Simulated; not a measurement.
# Is this BPd₂ structure a true minimum?

It was reached by relaxing an invented guess, and it needn't be the stable form of this composition.

Level of theory: DFT PBE, scalar-relativistic, plane waves, PAW. Cutoff 420 eV; k points 8×6×6 on the computed 12-atom cell (Γ-centred); Gaussian smearing, width 0.10 eV; no spin polarisation.

The cell below (12 atoms, space group Pbcn (No. 60)) is relaxed within its symmetry.

```
B Pd
1.0
     4.79536    0.00000    0.00000
     0.00000    6.00737    0.00000
     0.00000    0.00000    5.38065
B Pd
4 8
Direct
  0.00000 0.63815 0.75000
  0.50000 0.86185 0.25000
  0.00000 0.36185 0.25000
  0.50000 0.13815 0.75000
  0.75486 0.61518 0.42068
  0.24514 0.61518 0.07932
  0.74514 0.88482 0.92068
  0.25486 0.88482 0.57932
  0.24514 0.38482 0.57932
  0.75486 0.38482 0.92068
  0.74514 0.11518 0.42068
  0.25486 0.11518 0.07932
```

For the test it was strained at random (σ = 1.5 % a component), the atoms were moved at random (σ = 0.05 Å), and all was relaxed again on a coarse 4×4×4 mesh (in the run’s order of axes) with 0.20 eV smearing, with no symmetry imposed.

Task: Does it come back?

Result: It returns, within 1 meV/atom of the unmoved cell on that mesh and with the same symmetry when read at 0.1 Å. So it is stable against the distortions that fit this cell and that this random move excites. Modes that don't fit the cell aren't tested.

Wall time of the runs with 12 atoms in the input, where recorded: PBE single point, 18 s; PBE cell relaxation (2 runs), 4.2 to 7.5 min each. They ran on one thread of Arm Neoverse V2. Launch command: `dft run input.yaml --threads 1 --pin off --max-ram 2560MiB --backend cpu --events-out ev --progress --plain --runs-dir out`. Each time covers all that its run computed. The hosts were shared, so the times are rough. The program was a development build.
